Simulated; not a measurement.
## Relaxing yttrium (simple cubic)

Theory: DFT, PBE, plane waves (420 eV) with PAW, scalar-relativistic.

k-point mesh 10×10×10, Fermi-Dirac smearing 0.05 eV, starting moments 1.00 μB. Cell and atoms relax.

Starting structure:

```xyz
1
Lattice="3.2913 0.0000 0.0000 0.0000 3.2913 0.0000 0.0000 0.0000 3.2913" Properties=species:S:1:pos:R:3 pbc="T T T"
Y     0.0000    0.0000    0.0000
```

Q: The pressure at the start is -0.4 GPa. By how much does the volume change?

A: From 35.65 to 35.08 Å³ per atom, -1.6 %. The final cell has a = 3.273 Å.

Q: How much energy does the relaxation gain?

A: 0.8 meV per atom.

Q: Which magnetic state does it end in?

A: ferromagnetic, net 0.77 μB per atom; moments 0.48 μB.

Time and hardware: a run of the PBE relaxation behind this needed 2.7 s of wall time on 2 threads of AMD EPYC 9R45 (Zen 5), with a peak memory of 0.35 GiB. The host was shared, so the time is rough. The program was a development build.
